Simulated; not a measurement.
# GdSe (rocksalt): zero-pressure volume and bulk modulus with r²SCAN + D4

One table from this session's results is given with a row withheld; the runs are named, their logs left out.

Computed with an electronic-structure code (DFT r²SCAN + D4 with U = 4 eV on Gd 4f, scalar-relativistic, plane waves, PAW, unless a step's input says otherwise).

1 further run of the same task is left out (set aside as unsound or not needed).

## The structure to begin with

It takes space group Fm-3m (No. 225, cubic). Conventional cell: a = 5.771 Å, b = 5.771 Å, c = 5.771 Å, α = 90.00°, β = 90.00°, γ = 90.00°. Around Gd (site symmetry m-3m) lie 6 Se at 2.89 Å. Se (site symmetry m-3m) has 6 Gd at 2.89 Å as nearest neighbours.

Coordinates:

```cif
data_structure
_symmetry_space_group_name_H-M 'Fm-3m'
_symmetry_Int_Tables_number 225
_cell_length_a 5.7710
_cell_length_b 5.7710
_cell_length_c 5.7710
_cell_angle_alpha 90.000
_cell_angle_beta 90.000
_cell_angle_gamma 90.000
_cell_volume 192.20
loop_
_atom_site_label
_atom_site_type_symbol
_atom_site_symmetry_multiplicity
_atom_site_Wyckoff_symbol
_atom_site_fract_x
_atom_site_fract_y
_atom_site_fract_z
_atom_site_occupancy
Gd1 Gd 4 b 0.50000 0.00000 0.00000 1
Se1 Se 4 a 0.00000 0.00000 0.00000 1
```

An earlier run on this cell at PBE+U (U_eff = 6 eV on Gd 4f) gave 3.14 GPa at 24.025 Å³/atom (8×8×8 mesh), no gap, moments in the atoms' spheres Gd 7.09 μB. The cell is compressed at this level.

The first run:

input.yaml reads:

```yaml
crystal:
  lattice:
    - [0.0, 2.8855003553, 2.8855003553]
    - [2.8855003553, 0.0, 2.8855003553]
    - [2.8855003553, 2.8855003553, 0.0]
  atoms:
    - { symbol: Gd, position: [0.5, 0.5, 0.5], spin: 7.8 }
    - { symbol: Se, position: [0.0, 0.0, 0.0] }
basis:
  ecutwfc: 500
  ecutrho_ratio: 4
kpoints:
  mp_grid: { grid: [8, 8, 8] }
hamiltonian:
  xc: r2scan
  dispersion: d4
  hubbard: { sites: [{ species: Gd, l: f, u_eff: 4.0 }] }
scf:
  occupations: { method: gaussian, width: 0.05 }
  lower_state_search: "off"
output:
  forces: true
  stress: true
  eigenvalues: true
  populations: true
  hubbard: { sites: [{ species: Gd, l: f }] }
magnetization:
  spin_polarized: true
checkpoint:
  read: start.run
  write: ck
  compress: false
  write_wavefunctions: false
  write_every: 100000
```

start.run holds the state of a PBE+U run on this cell.

The run is started by

```sh
$ dft run input.yaml --threads 4 --pin off --max-ram 6144MiB --backend cpu --events-out ev --progress --plain --runs-dir out
```

Steps of the session up to this table: At the given cell; Stepping to 24.315 Å³/atom; Stepping to 24.537 Å³/atom; Volume × 0.98 of the new zero; Volume × 1.02 of the new zero; Volume × 0.96 of the new zero; Volume × 1.04 of the new zero.

One table of the session follows, with a row left open; its other results are not shown here.

```
volume (Å³/atom)  energy (meV/atom)  pressure (GPa)
          23.555              10.66            3.69
          24.046                  ?               ?
          24.537               0.00            0.02
          25.028               2.18           -1.43
          25.518               8.49           -2.76
```

Estimate the missing values for volume (Å³/atom) = 24.046.

Worked estimate for «energy (meV/atom)». A straight line through the neighbours (23.555, 10.66) and (24.537, 0.00) gives 10.66 + (0.00 − 10.66) × (24.046 − 23.555) / (24.537 − 23.555) = 5.33; a parabola fitted to 3 rows on both sides gives 2.83.

**Answer.** energy (meV/atom): 2.49; pressure (GPa): 1.73. In «energy (meV/atom)» the line misses by +2.84 and the parabola by +0.34.

volume (Å³/atom), energy (meV/atom) and a bar:
```
    23.56       10.7 ##############################
    24.05        2.5 #######
    24.54        0.0 
    25.03        2.2 ######
    25.52        8.5 ########################
```

Limits of these values: Warnings in the runs' records: filled band counts differ across k points, stability check not made.

Run times: 8 of the runs behind this (inputs of 2 atoms) needed 1.7 to 7.1 s of wall time each (median 6 s), on 4 threads of Arm Neoverse V2. Among them: PBE+U single point, 1.7 s. The hosts were shared with other jobs. The program was a development build.
